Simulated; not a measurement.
# How much does V in Ru(0001), 2x2 scatter?

How strong a scatterer is V in Ru(0001), 2x2, and does relaxation matter?

Main program and level: unnamed code; plane-wave DFT, PBE, PAW files, collinear spin; ballistic transport by layer matching (Landauer), zero bias; PAW set soft_1, in the first sound run; inputs show where later runs differ.

### 1. The structure

The cell holds 64 atoms: 63 Ru and 1 V. Its edges and angles: a = 5.412 Å, b = 5.412 Å, c = 34.255 Å, α = 90.0°, β = 90.0°, γ = 120.0°. It derives from Ru. Regions: lead, 40 atoms (40 Ru); scattering region, 24 atoms (23 Ru and 1 V). The structure is stacked along c, and the current runs across the ab planes.

### 2. Transmission at ideal sites

The defect sits in one plane of the supercell, all atoms on ideal sites; the layers about the cell's end are the lead. The mesh across the current, 12×12, is finer than the density's, because channels open and close sharply across the zone. Energies from -0.1 to 0.1 eV in steps of 0.05 eV are too few for the program's thermal sum, so it prints no conductance; for a metal the transmission near the Fermi level serves, at a fraction of the cost.

The input, input.yaml:

```yaml
crystal:
  lattice:
    - [5.4116, 0.0, 0.0]
    - [-2.7058, 4.6865830751, 0.0]
    - [0.0, 0.0, 34.2552]
  atoms:
    - { symbol: Ru, position: [0.1666666667, 0.3333333333, 0.03125] }
    - { symbol: Ru, position: [0.1666666667, 0.8333333333, 0.03125] }
    - { symbol: Ru, position: [0.6666666667, 0.3333333333, 0.03125] }
    - { symbol: Ru, position: [0.6666666667, 0.8333333333, 0.03125] }
    - { symbol: Ru, position: [0.3333333333, 0.1666666667, 0.09375] }
    - { symbol: Ru, position: [0.3333333333, 0.6666666667, 0.09375] }
    - { symbol: Ru, position: [0.8333333333, 0.1666666667, 0.09375] }
    - { symbol: Ru, position: [0.8333333333, 0.6666666667, 0.09375] }
    - { symbol: Ru, position: [0.1666666667, 0.3333333333, 0.15625] }
    - { symbol: Ru, position: [0.1666666667, 0.8333333333, 0.15625] }
    - { symbol: Ru, position: [0.6666666667, 0.3333333333, 0.15625] }
    - { symbol: Ru, position: [0.6666666667, 0.8333333333, 0.15625] }
    - { symbol: Ru, position: [0.3333333333, 0.1666666667, 0.21875] }
    - { symbol: Ru, position: [0.3333333333, 0.6666666667, 0.21875] }
    - { symbol: Ru, position: [0.8333333333, 0.1666666667, 0.21875] }
    - { symbol: Ru, position: [0.8333333333, 0.6666666667, 0.21875] }
    - { symbol: Ru, position: [0.1666666667, 0.3333333333, 0.28125] }
    - { symbol: Ru, position: [0.1666666667, 0.8333333333, 0.28125] }
    - { symbol: Ru, position: [0.6666666667, 0.3333333333, 0.28125] }
    - { symbol: Ru, position: [0.6666666667, 0.8333333333, 0.28125] }
    - { symbol: Ru, position: [0.3333333333, 0.1666666667, 0.34375] }
    - { symbol: Ru, position: [0.3333333333, 0.6666666667, 0.34375] }
    - { symbol: Ru, position: [0.8333333333, 0.1666666667, 0.34375] }
    - { symbol: Ru, position: [0.8333333333, 0.6666666667, 0.34375] }
    - { symbol: Ru, position: [0.1666666667, 0.3333333333, 0.40625] }
    - { symbol: Ru, position: [0.1666666667, 0.8333333333, 0.40625] }
    - { symbol: Ru, position: [0.6666666667, 0.3333333333, 0.40625] }
    - { symbol: Ru, position: [0.6666666667, 0.8333333333, 0.40625] }
    - { symbol: Ru, position: [0.3333333333, 0.1666666667, 0.46875] }
    - { symbol: Ru, position: [0.3333333333, 0.6666666667, 0.46875] }
    - { symbol: Ru, position: [0.8333333333, 0.1666666667, 0.46875] }
    - { symbol: Ru, position: [0.8333333333, 0.6666666667, 0.46875] }
    - { symbol: V, position: [0.1666666667, 0.3333333333, 0.53125], spin: 1.0 }
    - { symbol: Ru, position: [0.1666666667, 0.8333333333, 0.53125] }
    - { symbol: Ru, position: [0.6666666667, 0.3333333333, 0.53125] }
    - { symbol: Ru, position: [0.6666666667, 0.8333333333, 0.53125] }
    - { symbol: Ru, position: [0.3333333333, 0.1666666667, 0.59375] }
    - { symbol: Ru, position: [0.3333333333, 0.6666666667, 0.59375] }
    - { symbol: Ru, position: [0.8333333333, 0.1666666667, 0.59375] }
    - { symbol: Ru, position: [0.8333333333, 0.6666666667, 0.59375] }
    - { symbol: Ru, position: [0.1666666667, 0.3333333333, 0.65625] }
    - { symbol: Ru, position: [0.1666666667, 0.8333333333, 0.65625] }
    - { symbol: Ru, position: [0.6666666667, 0.3333333333, 0.65625] }
    - { symbol: Ru, position: [0.6666666667, 0.8333333333, 0.65625] }
    - { symbol: Ru, position: [0.3333333333, 0.1666666667, 0.71875] }
    - { symbol: Ru, position: [0.3333333333, 0.6666666667, 0.71875] }
    - { symbol: Ru, position: [0.8333333333, 0.1666666667, 0.71875] }
    - { symbol: Ru, position: [0.8333333333, 0.6666666667, 0.71875] }
    - { symbol: Ru, position: [0.1666666667, 0.3333333333, 0.78125] }
    - { symbol: Ru, position: [0.1666666667, 0.8333333333, 0.78125] }
    - { symbol: Ru, position: [0.6666666667, 0.3333333333, 0.78125] }
    - { symbol: Ru, position: [0.6666666667, 0.8333333333, 0.78125] }
    - { symbol: Ru, position: [0.3333333333, 0.1666666667, 0.84375] }
    - { symbol: Ru, position: [0.3333333333, 0.6666666667, 0.84375] }
    - { symbol: Ru, position: [0.8333333333, 0.1666666667, 0.84375] }
    - { symbol: Ru, position: [0.8333333333, 0.6666666667, 0.84375] }
    - { symbol: Ru, position: [0.1666666667, 0.3333333333, 0.90625] }
    - { symbol: Ru, position: [0.1666666667, 0.8333333333, 0.90625] }
    - { symbol: Ru, position: [0.6666666667, 0.3333333333, 0.90625] }
    - { symbol: Ru, position: [0.6666666667, 0.8333333333, 0.90625] }
    - { symbol: Ru, position: [0.3333333333, 0.1666666667, 0.96875] }
    - { symbol: Ru, position: [0.3333333333, 0.6666666667, 0.96875] }
    - { symbol: Ru, position: [0.8333333333, 0.1666666667, 0.96875] }
    - { symbol: Ru, position: [0.8333333333, 0.6666666667, 0.96875] }
magnetization:
  spin_polarized: true
kpoints:
  mp_grid: { grid: [5, 5, 1] }
hamiltonian:
  xc: pbe
  pseudopotentials: { kind: paw, paw: { folder: soft_1 } }
scf:
  occupations: { method: fermi_dirac, width: 0.1 }
output:
  transmission: { leads: [[0, 8]], kmesh: [12, 12], e_range: [-0.1, 0.1], de: 0.05 }
  write_potential: true
  write_density: true
  volumetric_format: npy
  elf: true
```

Launch:

```console
$ dft run input.yaml --threads 4 --pin off --max-ram 15360MiB --backend cpu --events-out ev --progress --plain --runs-dir out
```

Numbers of over 12 decimals in the logs are rounded to 6 here.

Output:

```text
Engine: dft, x86_64-unknown-linux-gnu
Pseudopotentials: kind: paw
Pseudopotential: Ru, paw, valence charge 16, recommended cutoff 420 eV (normal), soft_1/Ru.paw
Pseudopotential: V, paw, valence charge 13, recommended cutoff 420 eV (normal), soft_1/V.paw
Functional definition: PBE
  parameter kappa = 0.804
  parameter beta = 0.066725
  exchange = pbe_x(kappa = kappa, mu = beta*pi^2/3)
  correlation = pbe_c(beta = beta)
Crystal: 64 atoms, lattice volume = 868.777 Å³
Basis set: ecut = 420 eV, 16909 PW (Γ)
Bands: 614, of which v1, the nominal top of the filled ones, is band 511 counted from 1 (510 counted from 0)
Symmetry: 12 space group operations
Space group: P-6m2 (ITA 187), of the structure as read, at distance tolerance 9.5e-5 Å
Magnetic group: BNS 187.209 (UNI 1439), of the structure as read, at distance tolerance 9.5e-5 Å
k-points: 5 of 25 (time reversal used)
Non-local potential: Ru, projectors of the file, l = 0: 3, l = 1: 2, l = 2: 2, l = 3: 1
Non-local potential: V, projectors of the file, l = 0: 3, l = 1: 2, l = 2: 3, l = 3: 1
PAW form: soft (Blöchl's): semilocal exchange-correlation on the pseudo side does not see the compensation charge
PAW one-centre angular grid: Ru, 590 points (default); XC on 64 Gauss nodes
PAW one-centre angular grid: V, 590 points (default); XC on 64 Gauss nodes
Initial density: superposition of atomic densities (chi_scale 0.1, normalization cell, long waves of neutral atoms (reshape's long-wave potential 2.70 eV rms, cloud 2.99 Å wide))
Starting moments: Σ|m| = 1 μB on 1 of 64 sites
Initial wavefunctions: pseudopotential atomic-orbital guess
Functional: x = pbe(κ = 0.804, μ = 0.219515), c = pbe(β = 0.066725)
SCF iter   1: F=—  HF=-373315.953856 eV  |F-HF|=—  |Δ(HF+E_count)|=         —  Δρ=6.58e-2 (↑6.34e-2 ↓6.58e-2)  dr2=2.41e2  dr2_m=3.61e-1  M=0.150 μB ∫|m|=0.380 μB  β_m=0.30  ethr=3.10e-3  ⟨swp⟩=5.0  Hψ=19878  notcnv=0
Mixer restart at iter 1: flushing history
preconditioner: auto → Kerker (q_TF=auto, 2.803 Å⁻¹)  [metal: Δε(μ)=0.004 eV  Ē_g=5.245 eV  σ=0.100 eV  W_gap=0.01  n_scr=348 (ndim 8)  ℏωp=28.4 eV  f_vac=0.000  D(μ)=52.13/eV (n_scr^D=508)]
spin=Collinear: Kerker preconditioning applied to the charge; magnetization (m = ρ↑ − ρ↓) channel mixes plain (no charge-response kernel on spin).
SCF iter   2: F=—  HF=-373292.118929 eV  |F-HF|=—  |Δ(HF+E_count)|=    2.38e1  Δρ=4.29e-2 (↑4.13e-2 ↓4.29e-2)  dr2=1.04e2  dr2_m=2.18e-1  M=0.101 μB ∫|m|=0.324 μB  β_m=0.55  ethr=3.10e-3  ⟨swp⟩=2.0  Hψ=10377  notcnv=0  defer=78
SCF iter   3: F=—  HF=-373273.803725 eV  |F-HF|=—  |Δ(HF+E_count)|=    1.83e1  Δρ=1.10e-2 (↑1.10e-2 ↓1.09e-2)  dr2=1.83e1  dr2_m=1.43e-2  M=0.025 μB ∫|m|=0.199 μB  β_m=0.56  ethr=3.10e-3  ⟨swp⟩=3.2  Hψ=11633  notcnv=0  defer=78
SCF iter   4: F=—  HF=-373273.433075 eV  |F-HF|=—  |Δ(HF+E_count)|=   3.71e-1  Δρ=5.81e-3 (↑5.81e-3 ↓5.50e-3)  dr2=2.58e0  dr2_m=5.26e-3  M=0.009 μB ∫|m|=0.154 μB  β_m=0.71  ethr=1.79e-3  ⟨swp⟩=2.0  Hψ=7702  notcnv=0  defer=100
SCF iter   5: F=—  HF=-373273.791488 eV  |F-HF|=—  |Δ(HF+E_count)|=   3.58e-1  Δρ=5.42e-3 (↑5.42e-3 ↓5.14e-3)  dr2=2.43e0  dr2_m=8.62e-4  M=-0.005 μB ∫|m|=0.077 μB  β_m=0.55  ethr=2.53e-4  ⟨swp⟩=2.0  Hψ=9646  notcnv=0  defer=102
SCF iter   6: F=—  HF=-373273.732027 eV  |F-HF|=—  |Δ(HF+E_count)|=   5.95e-2  Δρ=1.71e-3 (↑1.71e-3 ↓1.32e-3)  dr2=2.72e-1  dr2_m=4.70e-4  M=-0.004 μB ∫|m|=0.069 μB  β_m=0.78  ethr=2.38e-4  ⟨swp⟩=2.0  Hψ=6937  notcnv=0  defer=104
SCF iter   7: F=—  HF=-373273.755924 eV  |F-HF|=—  |Δ(HF+E_count)|=   2.39e-2  Δρ=1.15e-3 (↑1.15e-3 ↓1.09e-3)  dr2=1.10e-1  dr2_m=2.24e-4  M=-0.004 μB ∫|m|=0.046 μB  β_m=0.76  ethr=2.67e-5  ⟨swp⟩=2.0  Hψ=11532  notcnv=0  defer=104
SCF iter   8: F=—  HF=-373273.746836 eV  |F-HF|=—  |Δ(HF+E_count)|=   9.09e-3  Δρ=7.44e-4 (↑6.83e-4 ↓7.44e-4)  dr2=1.31e-1  dr2_m=3.18e-5  M=-0.002 μB ∫|m|=0.029 μB  β_m=0.69  ethr=1.07e-5  ⟨swp⟩=2.0  Hψ=11290  notcnv=0  defer=104
SCF iter   9: F=—  HF=-373273.746956 eV  |F-HF|=—  |Δ(HF+E_count)|=   1.21e-4  Δρ=1.84e-4 (↑1.84e-4 ↓1.57e-4)  dr2=1.27e-2  dr2_m=3.52e-5  M=-0.002 μB ∫|m|=0.022 μB  β_m=0.66  ethr=1.07e-5  ⟨swp⟩=2.0  Hψ=9758  notcnv=0  defer=104
[...]
SCF iter  11: F=—  HF=-373273.746945 eV  |F-HF|=—  |Δ(HF+E_count)|=   1.63e-4  Δρ=1.33e-4 (↑8.99e-5 ↓1.33e-4)  dr2=1.00e-3  dr2_m=7.48e-6  M=-0.001 μB ∫|m|=0.013 μB  β_m=0.63  ethr=5.45e-7  ⟨swp⟩=1.0  Hψ=6140  notcnv=0  defer=104
SCF iter  12: F=—  HF=-373273.747103 eV  |F-HF|=—  |Δ(HF+E_count)|=   1.58e-4  Δρ=7.91e-5 (↑6.45e-5 ↓7.91e-5)  dr2=1.24e-3  dr2_m=5.15e-6  M=-0.001 μB ∫|m|=0.010 μB  β_m=0.60  ethr=9.82e-8  ⟨swp⟩=2.0  Hψ=10780  notcnv=0  defer=104
SCF iter  13: F=—  HF=-373273.747049 eV  |F-HF|=—  |Δ(HF+E_count)|=   5.42e-5  Δρ=4.90e-5 (↑4.90e-5 ↓2.94e-5)  dr2=4.80e-4  dr2_m=1.34e-6  M=-0.001 μB ∫|m|=0.006 μB  β_m=0.59  ethr=9.82e-8  ⟨swp⟩=2.0  Hψ=7715  notcnv=0  defer=104
SCF iter  14: F=—  HF=-373273.747075 eV  |F-HF|=—  |Δ(HF+E_count)|=   2.55e-5  Δρ=2.80e-5 (↑2.80e-5 ↓2.19e-5)  dr2=9.58e-5  dr2_m=5.18e-7  M=-0.000 μB ∫|m|=0.004 μB  β_m=0.49  ethr=4.70e-8  ⟨swp⟩=2.0  Hψ=8625  notcnv=0  defer=104
SCF iter  15: F=—  HF=-373273.747072 eV  |F-HF|=—  |Δ(HF+E_count)|=   2.58e-6  Δρ=1.65e-5 (↑1.65e-5 ↓9.28e-6)  dr2=1.46e-5  dr2_m=2.23e-7  M=-0.000 μB ∫|m|=0.003 μB  β_m=0.52  ethr=9.38e-9  ⟨swp⟩=1.0  Hψ=6140  notcnv=0  defer=104
SCF iter  16: F=—  HF=-373273.747075 eV  |F-HF|=—  |Δ(HF+E_count)|=   3.34e-6  Δρ=5.94e-6 (↑3.95e-6 ↓5.94e-6)  dr2=2.52e-6  dr2_m=4.32e-8  M=-0.000 μB ∫|m|=0.001 μB  β_m=0.46  ethr=1.43e-9  ⟨swp⟩=2.0  Hψ=10828  notcnv=0  defer=104
SCF iter  17: F=—  HF=-373273.747076 eV  |F-HF|=—  |Δ(HF+E_count)|=   6.89e-8  Δρ=3.94e-6 (↑3.94e-6 ↓2.59e-6)  dr2=4.69e-7  dr2_m=2.60e-8  M=-0.000 μB ∫|m|=0.001 μB  β_m=0.42  ethr=2.47e-10  ⟨swp⟩=2.0  Hψ=10578  notcnv=0  defer=104
SCF iter  18: F=—  HF=-373273.747075 eV  |F-HF|=—  |Δ(HF+E_count)|=   3.45e-8  Δρ=1.76e-6 (↑1.31e-6 ↓1.76e-6)  dr2=1.24e-7  dr2_m=7.68e-9  M=-0.000 μB ∫|m|=0.001 μB  β_m=0.64  ethr=4.59e-11  ⟨swp⟩=2.0  Hψ=7582  notcnv=0  defer=104
SCF iter  19: F=—  HF=-373273.747075 eV  |F-HF|=—  |Δ(HF+E_count)|=   1.08e-8  Δρ=1.11e-6 (↑1.11e-6 ↓9.27e-7)  dr2=6.61e-8  dr2_m=8.63e-10  M=-0.000 μB ∫|m|=0.000 μB  β_m=0.56  ethr=1.22e-11  ⟨swp⟩=2.1  Hψ=10829  notcnv=0  defer=104
SCF iter  20: F=-373273.747075 eV  HF=-373273.747076 eV  |F-HF|=6.30e-8  |Δ(HF+E_count)|=   8.50e-9  Δρ=8.09e-7 (↑8.09e-7 ↓6.48e-7)  dr2=6.66e-8  dr2_m=2.48e-10  M=-0.000 μB ∫|m|=0.000 μB  ethr=6.48e-12  ⟨swp⟩=6.6  Hψ=18845  notcnv=0
SCF 1 converged in 20 iterations: F = -373273.747075 eV  dr2 = 6.66e-8
  greatest PAW one-centre occupation: 1.000 electrons in one spin orbital (limit 2), on the V atom at site 32 (counted from 0), in its partial waves of l = 0
WARN: the starting moments were not kept: the SCF closed with an absolute magnetisation of 1.7e-4 μB, where they sum to 1 μB in size (1 site). That is at most 0.1 of that sum. Measured as dr2_m measures the in/out step, that magnetisation stands 4.8e-10 eV from none, at or under the dr2_threshold of 1.0e-7 eV: it is no larger than a step whose dr2_m would equal this threshold. The system may hold no moment; this SCF  [...]
transmission: 240 of 2394 steps passed
transmission: 479 of 2394 steps passed
[...]
transmission: 2394 of 2394 steps passed
SCF converged after 20 iterations
Magnetization: -0.0000 μB (510.5000 up, 510.5000 down)
Absolute magnetization: 0.0002 μB (∫|ρ↑−ρ↓|, with the PAW one-centre terms)
Spin contamination: 0.0000 ħ² per cell (⟨S²⟩ above its minimum at these occupations)
Per-site moments (μB) at R_I (Å): [(2.181810862429795e-6, 1.093251), (-9.220366098946944e-7, 1.093251), (-9.22036609852407e-7, 1.093251), (-9.220366098606296e-7, 1.093251), (-9.064311001707627e-7, 1.093251), (-9.06431100594598e-7, 1.093251), (-9.064311000299197e-7, 1.093251), (2.288077050828377e-6, 1.093251), (2.7570183542404586e-6, 1.093251), (-6.318256976848208e-7, 1.093251), (-6.318256976416947e-7, 1.093251), (-6. [...]
Free energy (F): -373273.747075 eV
Harris-Foulkes:  -373273.747076 eV  (|F-HF|=6.30e-8)
Internal energy: -373271.731785 eV  (E = F + TS)
E sigma→0 (E₀):  -373272.739430 eV
Entropy (-TS):   -2.015290 eV (-31.489 meV/atom)
Fermi energy:    23.246478 eV
--- Per-component energies (eV) ---
  E_band       = -3700.236456
  E_kinetic    = 29302.635161
  E_local      = -81196.891586  (includes V_loc(G=0)·N_el)
  E_nonlocal   = 26067.706847
  E_hartree    = 27030.079845
  E_xc         = -10835.372423
  E_vxc        = -13703.520285  (∫ρ·V_xc dr)
  E_paw        = -221719.271263  (= ΣΔE_a)
  E_vpaw       = -18230.360543  (= ΣTr[D̂ρ^β])
  E_aug_tail   = 0.040340  (compensation charges beyond the density's cutoff)
  E_ewald      = -141920.658707
  E_smearing   = -2.015290  (= −TS)
  E_closure    = 0.000000  (closes the sum)
  Σ components = -373273.747075   (vs F -373273.747075, Δ=0.00e0)
--- Band table (eV; the first three rows and the last of 10) ---
  k-point 0 ↑: bands = [... 507 lower, 24.0163, 24.0232, 24.0232, 24.0274, 24.0769, 24.0864, 24.0864, 24.1907, ... 99 higher]
  k-point 1 ↑: bands = [... 507 lower, 23.4422, 23.4528, 23.7483, 23.7523, 23.7970, 23.8041, 23.8108, 23.8164, ... 99 higher]
  k-point 2 ↑: bands = [... 507 lower, 22.9704, 22.9911, 22.9968, 23.0404, 23.1014, 23.1527, 23.1780, 23.2911, ... 99 higher]
  k-point 4 ↓: bands = [... 507 lower, 22.8938, 22.9115, 22.9272, 22.9678, 22.9699, 23.0606, 23.2401, 23.2583, ... 99 higher]
--- Transmission ---
  basis      : 223 plane waves across, 63 finite elements along
  points     : 19, standing for a mesh of 12 x 12
  energies   : 5 from -0.100000 to 0.100000 eV about the Fermi level, 0.050000 eV apart; the leads are filled to 0.000000 eV, and channels, transmission and decay are at 0.000000 eV
  crystal 0  : Ru8, at the sites [0, 8], period 4.2819 Å, over 32.11 Å; its Hamiltonian steps by up to 2.5 meV
    offset         : up to 0.0000 Å between an atom of the period and one for which it stands
    channels       : 5.930556e0 up, 5.930556e0 down
    conductance    : none, the energies end too early or step too widely for 300 K: set another output.transmission.e_range or a lower de, or, where they end at an eighth of basis.ecutwfc, a higher one
  junction   : crystal 0 to crystal 0, 1.44 to 31.42 Å
    transmission   : 4.476653e0 up, 4.476646e0 down
    conductance    : none, the energies end too early or step too widely for 300 K: set another output.transmission.e_range or a lower de, or, where they end at an eighth of basis.ecutwfc, a higher one
```

Run time: 5.5 min. Hardware: 4 threads of AMD EPYC 9R45, shared host; peak memory 9.3 GiB.

The column dr2 measures how far the density is from self-consistency, as an energy; F and HF (Harris–Foulkes) agree once it is small.

This step gave:

| Property | Result |
| --- | --- |
| free energy | -373273.7471 eV |
| energy at zero smearing | -373272.7394 eV |
| Fermi energy | 23.25 eV |
| cell area | 25.36 Å² |
| transmission, spin up | 4.477 |
| transmission, spin down | 4.477 |
| open channels, spin up | 5.931 |
| open channels, spin down | 5.931 |
| step of the lead's potential | 2.5 meV |

Per spin. Table of transmission, zone mean, T up = T down by energy, zero at the Fermi level:

```tsv
energy (eV)	transmission, zone mean, T up = T down
-0.1000	4.59
-0.0500	4.57
0.0000	4.48
0.0500	4.36
0.1000	4.28
```

Per spin. Table of open channels, zone mean, lead up = lead down by energy, zero at the Fermi level:

```tsv
energy (eV)	open channels, zone mean, lead up = lead down
-0.1000	5.64
-0.0500	6.01
0.0000	5.93
0.0500	5.81
0.1000	5.22
```

Transmission over k1 and k2. At 0.0000 eV from the Fermi level, spin up.

Ten even steps from '0' (2.0) to '9' (10.8):
```
232002322112
022222220101
002433420011
002347432002
222379973222
332449994423
222237997322
020023474320
011002433420
010102222222
221122320023
320002320002
```
Columns: k1 (b1) from -0.5 to 0.417; rows upwards: k2 (b2) from -0.5 to 0.417.

Open channels over k1 and k2. At 0.0000 eV from the Fermi level, spin up.

Ten even steps from '_' (3.0) to '@' (12.0):
```
--==::....::==--==::::==
..::::::::::::::..::..::
__..::========::..__::::
....::====%%====::....==
--::::==%%@@@@%%==::::--
--==::====@@@@@@====::==
----::::==%%@@@@%%==::::
..==....::====%%====::..
__::::__..::========::..
..::..::..::::::::::::::
--==::::==--==::....::==
----..__..------..__..--
```
Columns: k1 (b1) from -0.5 to 0.417; rows upwards: k2 (b2) from -0.5 to 0.417.

Transmission over k1 and k2. At 0.0000 eV from the Fermi level, spin down.

Ten even steps from '_' (2.0) to '@' (10.8):
```
::--::____::--::::....::
__::::::::::::::__..__..
____::==----==::____....
____::--==##==--::____::
::::::--##@@@@##--::::::
----::====@@@@@@====::--
::::::::--##@@@@##--::::
__::____::--==##==--::__
__....____::==----==::__
__..__..__::::::::::::::
::::....::::--::____::--
--::______::--::______::
```
Columns: k1 (b1) from -0.5 to 0.417; rows upwards: k2 (b2) from -0.5 to 0.417.

Open channels over k1 and k2. At 0.0000 eV from the Fermi level, spin down.

Ten even steps from '0' (3.0) to '9' (12.0):
```
342112434224
122222221212
012444421022
112448442114
322489984223
342449994424
332248998422
141124484421
022012444421
121212222222
342243421124
331013331013
```
Columns: k1 (b1) from -0.5 to 0.417; rows upwards: k2 (b2) from -0.5 to 0.417.

ELF in the ca plane at fractional y = 0.333, with atoms of Ru and V within 0.2 Å of it. It is the smooth field of the valence electrons, not physical close to the nuclei.

Ten even steps from '0' (0.18) to '9' (0.70), each cell a mean:
```
11112124411211121134311210121134211111121244
11111124411211111134311222221134211111121244
25531212212135421112112246412112111255312122
67762121121377751221121477741211222687721211
77673122221376762222221576751222222676731222
67762221121277751211121478731211122577622211
24421112212124421112112145312112111244211122
11112124411211111034311222221134201111121244
11111124411111111134312100011134211111111244
25531212212135421112221024101222111255312122
67762121121377751211230289820321222687721211
77673122221376762222330499930332222676731222
67762221121277751211220289711211122577622211
24421212211124421112222012002122111244211122
```
Columns run along c (16.0 Å, from fractional 0.27 to 0.73 of the cell), rows up along a (5.4 Å). Atoms in or near the plane, at fractional coordinates: Ru at (0.28, 0.17), Ru at (0.28, 0.67), Ru at (0.41, 0.17), Ru at (0.41, 0.67), V at (0.53, 0.17), Ru at (0.53, 0.67), Ru at (0.66, 0.17), Ru at (0.66, 0.67).

[end of part 1 of 3]

[Logs are printed without paths, hosts, clocks, repeated set-up lines and the standing remarks that a program may print on its own settings, such as how far it seeks lower states.]

[Hosts, paths, dates, database ids (printed as entryN), source tags and the programs' standing remarks are cut or masked in the printed files.]
